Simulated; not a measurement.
A set of 12 reactions (hydrogen abstraction), with CCSD(T)/CBS values in kJ/mol:

```
                                                                reaction      ΔE
`[CH3][GeH]([OH])[Cl]` + `F[C](F)F`• → `[CH3][Ge]([OH])[Cl]`• + `FC(F)F`  -107.0
                                                     H₂ + Cl• → H• + HCl     8.9
                      `N[SiH](N)O` + `[SiH3]`• → `[NH][SiH](N)O`• + SiH₄    99.5
              `C[CH2][GaH][NH2]` + `[SiH3]`• → `C[CH2][Ga][NH2]`• + SiH₄   -38.2
                    `[SH][GeH3]` + `F[C](F)F`• → `[S][GeH3]`• + `FC(F)F`   -81.7
                            `[SH][GeH3]` + `[OH]`• → `[SH][GeH2]`• + H₂O  -159.0
                                   `C[SiH](O)F` + H• → `C[Si](O)F`• + H₂   -36.7
                         `C[S][SnH3]` + `[SiH3]`• → `C[S][SnH2]`• + SiH₄   -77.5
                                     `OCF` + `[SiH3]`• → `[O]CF`• + SiH₄    69.7
                          `[SH][GeH3]` + `[SiH3]`• → `[S][GeH3]`• + SiH₄    -9.7
                      `[CH3][SbH][SiH3]` + F• → `[CH3][Sb][SiH3]`• + H–F  -298.0
                                 `O[SiH2]O` + `[OH]`• → `O[SiH]O`• + H₂O  -106.3
```

Program: an electronic-structure code. Geometries: PBE0-D4/def2-TZVP. ΔE: electronic, gas phase. CCSD(T)/CBS adds triple-zeta CCSD(T) − MP2 to the extrapolated MP2 energy (def2 sets, frozen cores). Small cases extrapolate CCSD(T) itself. DFT in def2-TZVPP. B3LYP here is the variant with VWN-RPA as its local correlation; programs differ in this. Open shells (•) are unrestricted, without spin–orbit coupling. Spin–orbit coupling would lower the free atoms: a little for Cl, F. def2 core potentials past Kr. Bonds to Ga, Ge, Sb, Sn are less sure, by a few kJ/mol each and by 10 to 20 or more in all where they break to atoms, as the def2 sets lack core-valence functions. Scalar relativity is left out up to krypton. Each species was taken in one conformer, which may not be the lowest.

(1) Give the mean, mean absolute and largest difference (level minus CCSD(T)/CBS, kJ/mol) for: PBE-D4, r2SCAN-D4, PBE0-D4, B3LYP-D4, ωB97X-V, PBE, r2SCAN, MP2/def2-TZVPP, CCSD/def2-TZVPP, HF/def2-QZVPP, MP2/def2-QZVPP, SCS-MP2/def2-QZVPP, HF/CBS(def2), CCSD/CBS(def2). (An estimate is asked.)

The largest T1 diagnostic in the set is 0.021, for `[O]CF`• (customary mark 0.045).

CCSD(T)/CBS is a level of theory with its own doubt, and the functionals carry their triple-zeta basis error, so these figures describe this set and don't rank the functionals.

Results:

(1) The program gave:
| level | mean | mean absolute | largest |
| --- | --- | --- | --- |
| PBE-D4 | -7.5 | 12.1 | -22.9 |
| r2SCAN-D4 | -1.7 | 7.1 | -19.6 |
| PBE0-D4 | -0.4 | 5.1 | -12.4 |
| B3LYP-D4 | -3.9 | 9.4 | -22.6 |
| ωB97X-V | 0.7 | 8.3 | -22.6 |
| PBE | -8.2 | 12.5 | -23.5 |
| r2SCAN | -1.9 | 7.2 | -19.7 |
| MP2/def2-TZVPP | 0.6 | 11.4 | 27.1 |
| CCSD/def2-TZVPP | 3.6 | 8.0 | 17.1 |
| HF/def2-QZVPP | 15.3 | 38.4 | 93.4 |
| MP2/def2-QZVPP | -0.9 | 13.6 | 29.9 |
| SCS-MP2/def2-QZVPP | 0.3 | 4.1 | 14.9 |
| HF/CBS(def2) | 15.2 | 38.4 | 93.2 |
| CCSD/CBS(def2) | 1.3 | 3.6 | 7.2 |

Wall-clock times of runs on species here (2 to 12 atoms): PBE-D4/def2-TZVPP single point (28 runs), 0.1 to 7 s each on 2 to 4 threads; CCSD(T)/def2-QZVPP single point (8 runs), 0.15 to 44 s each on 2 to 4 threads; r2SCAN-D4/def2-TZVPP single point (28 runs), 0.2 to 15 s each on 2 to 4 threads; wB97X-V/def2-TZVPP single point (28 runs), 0.15 to 28 s each on 2 to 4 threads; PBE0-D4/def2-TZVP relaxation (28 runs), 0.15 s to 2.1 min each on 2 to 4 threads, plus one NVIDIA H100 GPU for one of the runs; PBE0-D4/def2-TZVP vibrational analysis (27 runs), 0.15 s to 4.1 min each on 2 to 4 threads. They ran on various AMD EPYC and Arm Neoverse processors (where recorded). Some hosts and some GPUs were shared, so the times are rough. The program was a development build.
